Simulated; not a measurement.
Theory: DFT PBE, scalar-relativistic, plane waves, PAW. All cells share a 420 eV cutoff and Γ-centred k meshes spaced about 0.3 Å⁻¹ or finer (0.25 for metals, 2π included). No spin polarisation.

Temperature and zero-point effects are left out.

Two forms of Cd3SO2 were relaxed alike.

A.

```cif
data_structure
_symmetry_space_group_name_H-M 'Imm2'
_symmetry_Int_Tables_number 44
_cell_length_a 3.8137
_cell_length_b 11.4893
_cell_length_c 5.3264
_cell_angle_alpha 90.000
_cell_angle_beta 90.000
_cell_angle_gamma 90.000
_cell_volume 233.39
loop_
_atom_site_label
_atom_site_type_symbol
_atom_site_symmetry_multiplicity
_atom_site_Wyckoff_symbol
_atom_site_fract_x
_atom_site_fract_y
_atom_site_fract_z
_atom_site_occupancy
Cd1 Cd 4 d 0.00000 0.18370 0.27700 1
Cd2 Cd 2 b 0.50000 0.00000 0.69151 1
S1 S 2 a 0.00000 0.00000 0.00578 1
O1 O 4 d 0.50000 0.17178 0.49935 1
```

B.

```cif
data_structure
_symmetry_space_group_name_H-M 'P3m1'
_symmetry_Int_Tables_number 156
_cell_length_a 3.7943
_cell_length_b 3.7943
_cell_length_c 9.4319
_cell_angle_alpha 90.000
_cell_angle_beta 90.000
_cell_angle_gamma 120.000
_cell_volume 117.59
loop_
_atom_site_label
_atom_site_type_symbol
_atom_site_symmetry_multiplicity
_atom_site_Wyckoff_symbol
_atom_site_fract_x
_atom_site_fract_y
_atom_site_fract_z
_atom_site_occupancy
Cd1 Cd 1 c 0.66667 0.33333 0.88325 1
Cd2 Cd 1 a 0.00000 0.00000 0.27905 1
Cd3 Cd 1 b 0.33333 0.66667 0.58244 1
S1 S 1 a 0.00000 0.00000 0.00826 1
O1 O 1 c 0.66667 0.33333 0.64973 1
O2 O 1 b 0.33333 0.66667 0.34727 1
```

Question: Which form is favoured at zero pressure, and by what margin per atom?

Answer: A is lower, by 44 meV/atom. A has S and O ordered on zinc blende sites, space group Imm2 (No. 44), 19.4 Å³/atom and no gap on its mesh; B has S and O ordered on zinc blende sites, space group P3m1 (No. 156), 19.6 Å³/atom and no gap. In A, Cd on a site of symmetry m has 3 O at 2.22–2.25 Å and 1 S at 2.56 Å; S is surrounded by 4 Cd at 2.54–2.56 Å; O is surrounded by 4 Cd at 2.22–2.25 Å; 1 more site not described. In B, around Cd on its first site lie 1 O at 2.20 Å and 3 S at 2.49 Å; S has 4 Cd at 2.49–2.55 Å; O on its first site is surrounded by 4 Cd at 2.20–2.28 Å; 3 more sites not described. Both come from trial cells of a structure search, whose lowest cell (Cmc2_1, 19.4 Å³/atom) lies 22 meV/atom below the lower of the two.

The zero gap of Imm2, P3m1 may come from the functional, which often closes small gaps. Trial moments fell under 0.15 μB along the way in Imm2 and P3m1; another start might hold them. With atoms moved at random, B came back. A had no clear such test and can be a saddle point. Some candidate types were left out of the draw beforehand, so a known form may be missing.

Wall time of the runs, where recorded: PBE single point (4 runs, 6 atoms), 20 to 61 s each; PBE cell relaxation (3 runs, 6 to 12 atoms), 79 s to 7.3 min each. They ran on one thread of Intel Xeon Platinum 8375C (Ice Lake). Launch command: `dft run input.yaml --threads 1 --pin off --max-ram 2560MiB --backend cpu --events-out ev --progress --plain --runs-dir out`. The times give a sense of scale, and aren't a controlled comparison. The hosts were shared, and the program was a development build.
